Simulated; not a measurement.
InGaN₂ as one 8-atom ordering (P-4m2) on the zincblende lattice at its r2SCAN geometry, run in a PAW code at 3 levels of theory. The calculation is non-magnetic, and the structure need not be a phase that has been made.

The PBE+SOC input:
```yaml
crystal:
  lattice:
    - [3.3424600742, 0.0, 0.0]
    - [0.0, 3.3424600742, 0.0]
    - [0.0, 0.0, 9.5690164997]
  atoms:
    - { symbol: Ga, position: [0.5, 0.0, 0.8893246018] }
    - { symbol: "N", position: [0.5, 0.5, 0.0] }
    - { symbol: Ga, position: [0.0, 0.5, 0.1106753982] }
    - { symbol: "N", position: [0.0, 0.0, 0.2205473192] }
    - { symbol: In, position: [0.5, 0.0, 0.3608180654] }
    - { symbol: "N", position: [0.5, 0.5, 0.5] }
    - { symbol: In, position: [0.0, 0.5, 0.6391819346] }
    - { symbol: "N", position: [0.0, 0.0, 0.7794526808] }
kpoints:
  mp_grid: { grid: [8, 8, 4] }
  band_path:
    path:
      - [0.0, 0.0, 0.0]
      - [0.0, 0.5, 0.0]
      - [0.5, 0.5, 0.0]
      - [0.0, 0.0, 0.5]
      - [0.0, 0.5, 0.5]
      - [0.5, 0.5, 0.5]
    npoints: 1
hamiltonian:
  xc: pbe
scf:
  occupations: { method: fermi_dirac, width: 0.02 }
  n_extra_bands: 12
magnetization:
  noncollinear: true
  spin_orbit: true
output:
  forces: true
  stress: true
  eigenvalues: true
  write_density: true
  write_potential: true
  elf: true
  volumetric_format: npy
```

Main results, then, where recorded, the levels near the gap in eV from the Fermi energy (columns number the bands from 0), one row a point of the path (Γ, X, M, Z, R, A):
```
Crystal: 8 atoms, lattice volume = 106.905 Å³
Symmetry: 8 space group operations + 8 with time reversal
Magnetic group: BNS 115.284 (UNI 944)
```
```
Basis set: ecut = 420 eV, 2111 PW (Γ)
k-points: 45 of 256 (time reversal used)
SCF converged after 11 iterations
Free energy (F): -20302.605112 eV
Fermi energy:    9.956268 eV
--- Forces (eV/Å), atoms counted from 1 ---
  atom   1  Ga      0.00000      0.00000    -0.02913
  atom   2  N       0.00000      0.00000      0.00000
  atom   3  Ga      0.00000      0.00000      0.02913
  atom   4  N       0.00000      0.00000      0.02964
  atom   5  In      0.00000      0.00000      0.02071
  atom   6  N       0.00000      0.00000      0.00000
  atom   7  In      0.00000      0.00000    -0.02071
  atom   8  N       0.00000      0.00000    -0.02964
--- Stress (GPa, compression-positive) ---
        4.845574       0.000000       0.000000
        0.000000       4.845574       0.000000
        0.000000       0.000000       4.771180
  P = ⅓ Tr σ = 4.8208 GPa (48.208 kbar)
```
```tsv
band_62	band_63	band_64	band_65	band_66	band_67	band_68	band_69	band_70	band_71	band_72	band_73	band_74	band_75	band_76	band_77
-1.423	-1.423	-1.351	-1.351	-0.433	-0.433	-0.171	-0.171	-0.166	-0.166	0.149	0.149	2.855	2.855	3.309	3.309
-1.646	-1.646	-1.182	-1.182	-1.117	-1.117	-0.778	-0.778	-0.732	-0.732	3.185	3.185	3.315	3.315	4.885	4.885
-3.478	-3.478	-2.735	-2.735	-2.729	-2.729	-2.637	-2.637	-2.636	-2.636	2.831	2.831	2.842	2.842	5.449	5.449
-1.838	-1.838	-0.827	-0.827	-0.795	-0.795	-0.429	-0.429	-0.408	-0.408	1.553	1.553	1.924	1.924	3.468	3.468
-1.811	-1.811	-1.664	-1.664	-1.644	-1.644	-0.779	-0.779	-0.732	-0.732	3.670	3.670	3.916	3.916	4.239	4.239
-3.210	-3.210	-3.158	-3.158	-2.998	-2.998	-2.838	-2.838	-2.801	-2.801	3.645	3.645	3.768	3.768	4.094	4.094
```

With PBE+SOC the gap is 0.31 eV and direct, at Γ.

Problem. In the first input these blocks are replaced (the band path and keys that only write files left aside):
```yaml
hamiltonian:
  xc: r2scan
scf:
  occupations: { method: fixed }
  n_extra_bands: 6
```
(magnetization left out)
What comes out?

Solution.
```
Basis set: ecut = 500 eV, 2715 PW (Γ)
k-points: 45 of 256 (time reversal used)
SCF converged after 9 iterations
Free energy (F): -20345.960935 eV
Fermi energy:    9.547075 eV
--- Forces (eV/Å), atoms counted from 1 ---
  atom   1  Ga      0.00000      0.00000    -0.00233
  atom   2  N       0.00000      0.00000      0.00000
  atom   3  Ga      0.00000      0.00000      0.00233
  atom   4  N       0.00000      0.00000    -0.00066
  atom   5  In      0.00000      0.00000    -0.00280
  atom   6  N       0.00000      0.00000      0.00000
  atom   7  In      0.00000      0.00000      0.00280
  atom   8  N       0.00000      0.00000      0.00066
--- Stress (GPa, compression-positive) ---
        0.000303       0.000000       0.000000
        0.000000       0.000303       0.000000
        0.000000       0.000000      -0.002386
  P = ⅓ Tr σ = -0.0006 GPa (-0.006 kbar)
```
```tsv
band_31	band_32	band_33	band_34	band_35	band_36	band_37	band_38
-1.254	-1.254	-0.262	0.000	0.000	0.627	3.407	3.879
-1.521	-1.034	-0.969	-0.626	-0.589	3.800	3.940	5.554
-3.431	-2.600	-2.588	-2.566	-2.566	3.383	3.387	6.077
-1.661	-0.661	-0.661	-0.256	-0.256	1.993	2.451	4.067
-1.663	-1.531	-1.521	-0.626	-0.589	4.275	4.543	4.893
-3.114	-2.978	-2.916	-2.729	-2.729	4.185	4.349	4.668
```
r2SCAN gives a direct gap of 0.63 eV at Γ. The mean stress is close to zero (0.00 GPa).

PBE0. Against the first input these blocks differ (the band path and keys that only write files left aside):
```yaml
kpoints:
  mp_grid: { grid: [4, 4, 2] }
hamiltonian:
  xc: pbe0
scf:
  occupations: { method: fixed }
  n_extra_bands: 6
```
(magnetization left out)

```
Basis set: ecut = 420 eV, 2111 PW (Γ)
k-points: 12 of 32
hybrid outer 1: dexx = +4.917e-2 eV, tail = 1.12e-4 eV
hybrid outer 2: dexx = +2.475e-6 eV, tail = 4.86e-8 eV, Δε = 4.19e-3 eV, ΔF = 1.31e-2 eV/Å
hybrid outer 3: dexx = +1.980e-9 eV, tail = 5.69e-10 eV, Δε = 5.47e-5 eV, ΔF = 5.95e-5 eV/Å
hybrid SCF converged: 3 outer / 18 inner (+6 warm-up)
Free energy (F): -20306.051136 eV
Fermi energy:    8.664306 eV
--- Forces (eV/Å), atoms counted from 1 ---
  atom   1  Ga      0.00000      0.00000      0.01499
  atom   2  N       0.00000      0.00000      0.00000
  atom   3  Ga      0.00000      0.00000    -0.01499
  atom   4  N       0.00000      0.00000      0.14868
  atom   5  In      0.00000      0.00000    -0.00749
  atom   6  N       0.00000      0.00000      0.00000
  atom   7  In      0.00000      0.00000      0.00749
  atom   8  N       0.00000      0.00000    -0.14868
--- Stress (GPa, compression-positive) ---
       -0.764540       0.000000       0.000000
        0.000000      -0.764540       0.000000
        0.000000       0.000000      -1.592579
  P = ⅓ Tr σ = -1.0406 GPa (-10.406 kbar)
```
```tsv
band_31	band_32	band_33	band_34	band_35	band_36	band_37	band_38
-1.350	-1.350	-0.224	0.000	0.000	2.033	4.788	5.422
-1.603	-1.084	-1.021	-0.693	-0.641	5.319	5.475	7.247
-3.636	-2.739	-2.731	-2.726	-2.726	4.723	4.727	7.570
-1.647	-0.702	-0.702	-0.283	-0.283	3.368	3.915	5.508
-1.769	-1.614	-1.602	-0.694	-0.641	5.819	6.102	6.515
-3.308	-3.126	-3.077	-2.916	-2.916	5.573	5.743	6.081
```

The PBE0 gap is direct at Γ: 2.03 eV. The mean pressure at these positions is -1.0 GPa, compression counted positive. (The program warns that its thresholds are loose for a hybrid's stress.)

Small level splittings and stresses of the hybrids carry the error of their coarser meshes.

Totals of different functionals, or with and without spin-orbit coupling, can't be compared.

Only the levels marked +SOC include spin-orbit coupling.

The meshes of the hybrids are coarse, so their gaps aren't converged to the digits shown.

Timing: 6 timed runs behind this (inputs of 8 atoms) took 20 s to 4.3 min of wall time each (median 1.9 min), on 4 threads of Intel Xeon at 2.5 GHz (Skylake/Cascade Lake). Among them: PBE band structure, 20 s; r2SCAN single point, 36 s; r2SCAN relaxation, 1.9 min; PBE relaxation, 2.3 min; PBE0 single point, 4.3 min. Launch command: `dft run input.yaml --threads 4 --pin off --max-ram 6451MiB --backend cpu --events-out ev --progress --plain --runs-dir out`. Each time covers all that its run computed. The hosts were shared, so the times are rough. The program was a development build.
